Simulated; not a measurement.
# Al2O3: relaxation step by step

The guess for Al2O3 was made by a generator: 4-, 6-connected net, the two elements on its two kinds of vertex (R32, No. 155). Its size is a rough estimate.

```cif
data_structure
_symmetry_space_group_name_H-M 'P 1'
_symmetry_Int_Tables_number 1
_cell_length_a 3.4207
_cell_length_b 3.4207
_cell_length_c 3.4207
_cell_angle_alpha 73.748
_cell_angle_beta 73.748
_cell_angle_gamma 73.748
_cell_volume 36.00
loop_
_atom_site_label
_atom_site_type_symbol
_atom_site_fract_x
_atom_site_fract_y
_atom_site_fract_z
_atom_site_occupancy
Al1 Al 0.33498 0.33498 0.33498 1
Al2 Al 0.66502 0.66502 0.66502 1
O1 O 0.16127 0.83873 0.50000 1
O2 O 0.50000 0.16127 0.83873 1
O3 O 0.83873 0.50000 0.16127 1
```

The calculation used an electronic-structure code, DFT PBE, scalar-relativistic, plane waves, PAW. Cutoff 420 eV, Gaussian smearing, Γ-centred meshes. Cell and atoms relax first on a coarse mesh and then on a converged one. In between, the cell is made exact in the group found at 0.06 Å. The steps can't lower the symmetry of their start. No spin polarisation.

Steps on the 6×6×6 mesh (5 atoms, 11 steps). The free energy counts from the last step; the plane-wave basis is renewed at times, which shifts energy and pressure.

| step | ΔF (meV/atom) | V (Å³/atom) | P (GPa) | largest force component (eV/Å) |
| --- | --- | --- | --- | --- |
| 1 | 817.8 | 7.20 | 72.54 | 1.984 |
| 2 | 382.3 | 7.76 | 42.67 | 2.316 |
| 3 | 145.5 | 8.43 | 15.97 | 1.900 |
| 4 | 83.1 | 8.88 | 1.59 | 1.237 |
| 5 | 61.8 | 8.95 | -1.65 | 0.176 |
| 6 | 60.0 | 8.86 | 1.47 | 0.102 |
| 7 | 59.7 | 8.90 | 0.05 | 0.006 |
| 8 | 7.6 | 8.90 | 6.94 | 0.018 |
| 9 | 1.8 | 9.12 | 1.69 | 0.026 |
| 10 | 1.9 | 9.20 | -0.11 | 0.010 |
| 11 | 0.0 | 9.20 | -0.01 | 0.010 |

The relaxed structure, after a last relaxation on the converged mesh:

```cif
data_structure
_symmetry_space_group_name_H-M 'P 1'
_symmetry_Int_Tables_number 1
_cell_length_a 3.6207
_cell_length_b 3.6207
_cell_length_c 3.6207
_cell_angle_alpha 81.293
_cell_angle_beta 81.293
_cell_angle_gamma 81.293
_cell_volume 45.98
loop_
_atom_site_label
_atom_site_type_symbol
_atom_site_fract_x
_atom_site_fract_y
_atom_site_fract_z
_atom_site_occupancy
Al1 Al 0.29937 0.29937 0.29937 1
Al2 Al 0.70063 0.70063 0.70063 1
O1 O 0.19717 0.80283 0.50000 1
O2 O 0.50000 0.19717 0.80283 1
O3 O 0.80283 0.50000 0.19717 1
```

The symmetry stays R32 (No. 155). The volume per atom grows by 27.7 %, from 7.2 to 9.2 Å³. The shortest distance goes from 1.84 Å (Al–O) to 1.90 Å (Al–O). The ratio c/a of the conventional cell changes by a factor of 0.84. The energy falls by about 0.82 eV/atom (the start's value is from the coarse mesh). Al has 3 O at 1.90 Å and 3 O at 2.03 Å; O has 2 Al at 1.90 Å and 2 Al at 2.03 Å.

```
Volume per atom                          : 9.20 Å³
Density                                  : 3.68 g/cm³
Energy over the elements                 : −2.569 eV/atom
Gap on the 6×6×6 mesh of the 5-atom cell : 3.37 eV
```

Formation energies are uncorrected and refer to the elements' standard structures at the same level (O₂ as a molecule).

The last run used Gaussian smearing of 0.02 eV. Kohn–Sham gaps at this level usually fall short of measured ones. A structure relaxed within its symmetry needn't be a true minimum. In all, the 3 runs took 40 s on 1 thread of Arm Neoverse V1, on a shared host.
